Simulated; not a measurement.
Theory: DFT PBE, scalar-relativistic, plane waves, PAW. All cells share a 420 eV cutoff and Γ-centred k meshes spaced at most about 0.3 Å⁻¹ (about 0.25 or finer for metals, 2π included). No spin polarisation in the final relaxations.

All energies are static (0 K, no zero-point motion). All come from trial cells, and lower structures may exist.

**Question.** Order these relaxed structures of TiSi₃N₄ by energy, lowest first, with the energy over the lowest of them.
A.

```cif
data_structure
_symmetry_space_group_name_H-M 'P4/mmm'
_symmetry_Int_Tables_number 123
_cell_length_a 2.9637
_cell_length_b 2.9637
_cell_length_c 8.4370
_cell_angle_alpha 90.000
_cell_angle_beta 90.000
_cell_angle_gamma 90.000
_cell_volume 74.11
loop_
_atom_site_label
_atom_site_type_symbol
_atom_site_symmetry_multiplicity
_atom_site_Wyckoff_symbol
_atom_site_fract_x
_atom_site_fract_y
_atom_site_fract_z
_atom_site_occupancy
Ti1 Ti 1 c 0.50000 0.50000 0.00000 1
Si1 Si 2 g 0.00000 0.00000 0.75774 1
Si2 Si 1 d 0.50000 0.50000 0.50000 1
N1 N 1 a 0.00000 0.00000 0.00000 1
N2 N 2 h 0.50000 0.50000 0.26594 1
N3 N 1 b 0.00000 0.00000 0.50000 1
```

B.

```cif
data_structure
_symmetry_space_group_name_H-M 'Pmmm'
_symmetry_Int_Tables_number 47
_cell_length_a 2.8018
_cell_length_b 4.2239
_cell_length_c 6.1334
_cell_angle_alpha 90.000
_cell_angle_beta 90.000
_cell_angle_gamma 90.000
_cell_volume 72.58
loop_
_atom_site_label
_atom_site_type_symbol
_atom_site_symmetry_multiplicity
_atom_site_Wyckoff_symbol
_atom_site_fract_x
_atom_site_fract_y
_atom_site_fract_z
_atom_site_occupancy
Ti1 Ti 1 f 0.50000 0.50000 0.00000 1
Si1 Si 2 q 0.00000 0.00000 0.75288 1
Si2 Si 1 h 0.50000 0.50000 0.50000 1
N1 N 2 r 0.00000 0.50000 0.70799 1
N2 N 1 b 0.50000 0.00000 0.00000 1
N3 N 1 d 0.50000 0.00000 0.50000 1
```

**Answer.** B (0 meV/atom), A (49 meV/atom). Forms: B Ti and Si ordered on rock salt sites, Pmmm; A Ti and Si ordered on rock salt sites, P4/mmm. Counting N atoms around Si and Ti (those within 1.25 times the shortest such distance or 1.15 times the sum of covalent radii; a plus sign parts nearer from farther groups; a slash parts the counts of unlike sites): B has Ti 6, Si 4+2/6; A has Ti 6, Si 6.

Cells relaxed within their symmetry can be saddle points. Some types were kept out of the candidates beforehand, so the set may lack a known form.

Of two of the runs behind this (PBE cell relaxation; inputs of 8 atoms), the shorter needed 69 s of wall time and the longer 81 s, on one thread of Intel Xeon Gold 6455B (Sapphire Rapids). Launch command: `dft run input.yaml --threads 1 --pin off --max-ram 2560MiB --backend cpu --events-out ev --progress --plain --runs-dir out`. The hosts were shared, so the times are rough. The program was a development build.
